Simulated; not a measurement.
Input and command of a calculation (plane waves; scalar-relativistic PAW potentials unless the input names others):

```yaml
crystal:
  lattice:
    - [3.3110181943, 0.0, 0.0]
    - [0.0, 3.3110181943, 0.0]
    - [0.0, 0.0, 3.2949752577]
  atoms:
    - { symbol: Mg, position: [0.5, 0.5, 0.5] }
    - { symbol: Au, position: [0.0, 0.0, 0.0] }
basis:
  ecutwfc: 420
kpoints:
  mp_grid: { grid: [18, 18, 14] }
hamiltonian:
  xc: pbe
scf:
  occupations: { method: gaussian, width: 0.1 }
  mixing: { algorithm: broyden, beta: 1.5, ndim: 1, preconditioner: none }
  max_iter: 75
output:
  forces: true
  eigenvalues: true
  stress: true
```

```bash
dft run input.yaml --threads 1 --pin off --max-ram 2560MiB --backend cpu --events-out ev --progress --plain --runs-dir out
```

Task: Will this input run?

Result: The program refuses it, because of mixing far too strong (scf.mixing: not typed → {"algorithm": "broyden", "beta": 1.5, "ndim": 1, "preconditioner": "none"}). Without that key it is accepted.

Abridged log:
```
Error: invalid value for `scf.mixing.beta`: must be finite and in (0, 1]; got 1.5
```